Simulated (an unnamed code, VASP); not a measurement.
## BeC2: VASP beside the unnamed code

```xyz
3
Lattice="-1.9482 1.9482 2.3111 1.9482 -1.9482 2.3111 1.9482 1.9482 -2.3111" Properties=species:S:1:pos:R:3 pbc="T T T"
Be    0.0000    0.0000    0.0000
C     0.0000    0.0000    2.9337
C     0.0000    0.0000    1.6885
```

The cell comes from a database or a generator and needn't be the stable form of this composition.

Alike in both runs: functional PBE; k mesh 8 × 8 × 8; occupations gaussian, width 0.02 eV; no spin polarisation.

The unnamed code relaxed the structure, and its values are those at the end. VASP's run is a single point on that final structure, the one shown.

|  | VASP | unnamed code |
| --- | --- | --- |
| version | VASP 6.6.1 | unnamed code |
| potentials or method | VASP PAW PBE potentials, release 64 (Be, C) | scalar-relativistic, plane waves, PAW |
| plane-wave cutoff (eV) | 520 | 420 |
| valence electrons in the cell | 10 | 10 |

|  | VASP | unnamed code | unnamed code less VASP |
| --- | --- | --- | --- |
| gap on the k mesh at the Fermi level (eV) | 2.89 | 2.88 | -0.018 |
| least direct gap on the mesh (eV) | 3.33 | 3.33 | -0.004 |
| pressure (GPa) | 0.1 | 0.0 | -0.10 |
| rms of the force components (eV/Å) | 0.053 | 0.000 | -0.0533 |

Caveats: the standard files for N, O and F lose accuracy on very short bonds. Expect the measured gap to be larger: semilocal functionals such as PBE lack the derivative discontinuity. A k mesh can miss the band edges.
